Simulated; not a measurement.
All numbers below come from DFT PBE, scalar-relativistic, plane waves, PAW. Settings: cutoff 420 eV, Γ-centred meshes spaced at most about 0.3 Å⁻¹ (2π included), Gaussian smearing. No spin polarisation.

Temperature and zero-point effects are left out.

Compare these two cells of CdF₂, each relaxed at this level.

1.

```yaml
crystal:
  lattice:
    - [0.00000, 2.74054, 2.74054]
    - [2.74054, 0.00000, 2.74054]
    - [2.74054, 2.74054, 0.00000]
  atoms:
    - { symbol: Cd, position: [0.50000, 0.50000, 0.50000] }
    - { symbol: F, position: [0.25000, 0.25000, 0.25000] }
    - { symbol: F, position: [0.75000, 0.75000, 0.75000] }
```

2.

```yaml
crystal:
  lattice:
    - [1.79277, 1.03506, 8.43008]
    - [-1.79277, 1.03506, 8.43008]
    - [0.00000, -2.07012, 8.43008]
  atoms:
    - { symbol: Cd, position: [0.00000, 0.00000, 0.00000] }
    - { symbol: Cd, position: [0.50000, 0.50000, 0.50000] }
    - { symbol: F, position: [0.12823, 0.12823, 0.12823] }
    - { symbol: F, position: [0.87177, 0.87177, 0.87177] }
    - { symbol: F, position: [0.29519, 0.29519, 0.29519] }
    - { symbol: F, position: [0.70481, 0.70481, 0.70481] }
```

**Question.** Which form is favoured at zero pressure, and by what margin per atom?

**Answer.** Cell 1 is lower, by 60 meV/atom. Cell 1 has the fluorite type, space group Fm-3m (No. 225), 13.7 Å³/atom and a gap of 2.92 eV on its mesh; cell 2 has space group R-3m (No. 166), 15.6 Å³/atom and a gap of 3.07 eV. Counting F atoms around Cd (those within 1.25 times the shortest such distance or 1.15 times the sum of covalent radii, 1.27 where that leaves under three; the shortest distance is added where it exceeds 1.18 times the sum of covalent radii), cell 1 has Cd 8 from 2.4 Å and cell 2 has Cd 6. Origin: cell 1, reached from a cell as deposited in COD, among other starts; cell 2, invented. Checks on cell 1: no imaginary mode on a 2×2×2 q mesh.

Weakly bound directions are ill-defined at this level, which has no dispersion term (R-3m), and this can change margins and order among such cells. Kohn–Sham gaps at this level usually fall short of measured ones. Cells relaxed within their symmetry can be saddle points.
